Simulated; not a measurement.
The calculation used an electronic-structure code, DFT PBE, scalar-relativistic, plane waves, PAW. All cells share a 420 eV cutoff and Γ-centred k meshes spaced at most about 0.3 Å⁻¹ (about 0.25 or finer for metals, 2π included). Spin is collinear in cells that carry moments; the others ran without spin or lost their moments.

Each guess is relaxed in cell and atoms at zero pressure, on a coarse mesh first where it starts far from rest and then on a converged one. The steps can't lower the symmetry of the start, but it can rise. Energies are static (0 K, no zero-point motion).

Two unrelaxed guesses for ScIn3N2:

A.

```xyz
6
Lattice="2.3938 -3.0261 0.0000 2.3938 3.0261 0.0000 0.0000 0.0000 7.9917" Properties=species:S:1:pos:R:3 pbc="T T T"
Sc    2.3938    0.0000    3.9959
In    0.0000    0.0000    2.0338
In    0.0000    0.0000    5.9579
In    0.0000    0.0000    3.9959
N     2.3938    0.0000    0.0000
N     0.0000    0.0000    0.0000
```

B.

```xyz
6
Lattice="5.3733 0.0000 0.0000 -2.6866 4.6534 0.0000 0.0000 0.0000 4.2657" Properties=species:S:1:pos:R:3 pbc="T T T"
Sc    0.0000    0.0000    0.0000
In    1.3433    2.3267    2.1329
In   -1.3433    2.3267    2.1329
In    2.6866    0.0000    2.1329
N     0.0000    3.1023    0.0000
N     2.6867    1.5511    0.0000
```

Problem. Where do they end, and which end is lower?

Solution. B ends lower, by 0.93 eV/atom. A: Cmmm at 19.3 Å³/atom → P4/mmm at 26.7 Å³/atom; B: P6/mmm at 17.8 Å³/atom → P6/mmm at 17.8 Å³/atom. Counting N atoms around In and Sc (those within 1.25 times the shortest such distance or 1.15 times the sum of covalent radii; a plus sign parts nearer from farther groups; the shortest distance is added where it is long for a bond; a slash parts the counts of unlike sites), the end of A has Sc 2+8 from 4.9 Å, In 1/2+8 from 4.9 Å and the end of B has Sc 6 from 3.5 Å, In 4. End of A. Conventional cell: a = 4.024 Å, c = 9.899 Å. Sc has 4 In at 2.85 Å; around In on a site of symmetry 4mm lie 1 N at 2.00 Å and 1 In at 2.95 Å; around N on its first site lie 2 In at 2.00 Å and 4 N at 2.85 Å; 2 more sites not described. End of B. Conventional cell: a = 6.098 Å, c = 3.309 Å. Around Sc lie 2 Sc at 3.31 Å, 12 In at 3.47 Å and 6 N at 3.52 Å; around In lie 4 N at 2.42 Å, 4 In at 3.05 Å, 2 In at 3.31 Å and 4 Sc at 3.47 Å; around N lie 6 In at 2.42 Å, 2 N at 3.31 Å, 3 N at 3.52 Å and 3 Sc at 3.52 Å.

Ends held by symmetry can be saddle points. Neither end is the lowest form computed: that has space group P-3m1 (No. 164) and lies 0.97 eV/atom below the better end. Even the lowest of the cells shown lies +0.57 eV/atom against the elements. Another magnetic order may lie lower. Some types were kept out of the candidates beforehand, so the set may lack a known form.
